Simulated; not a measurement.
Input and command of a plane-wave DFT calculation:

```yaml
crystal:
  lattice:
    - [5.0899538454, 0.0, 0.0]
    - [-2.5449769227, 4.4080293342, 0.0]
    - [0.0, 0.0, 3.6501274323]
  atoms:
    - { symbol: Tl, position: [0.3333333333, 0.6666666667, 0.4783] }
    - { symbol: Tl, position: [0.6666666667, 0.3333333333, 0.5217] }
    - { symbol: Se, position: [0.0, 0.0, 0.0] }
basis:
  ecutwfc: 420
kpoints:
  mp_grid: { grid: [6, 6, 6] }
hamiltonian:
  xc: pbe
scf:
  occupations: { method: gaussian, width: 0.1 }
  lower_state_search: "off"
output:
  forces: true
  stress: true
  eigenvalues: true
relax:
  adjacent_minimum: "off"
  f_tol: 0.04
  max_steps: 70
  cell: { stress_tol: 0.4 }
```

```bash
dft run input.yaml --threads 1 --pin off --max-ram 2560MiB --backend cpu --events-out ev --progress --plain --runs-dir out
```

Processor: Arm Neoverse V1, 1 thread, on a host shared with other jobs.

Q: How long does it run, and how much memory does it take?

A: About 120 s on 1 thread of Arm Neoverse V1, with other jobs on the host, peak memory 0.41 GiB. It solves 26 bands at 34 k points (the mesh reduced by the symmetry that the task leaves, which can be less than the crystal's) with about 2053 plane waves (on the last cell), in 146 SCF iterations over 22 ionic steps.
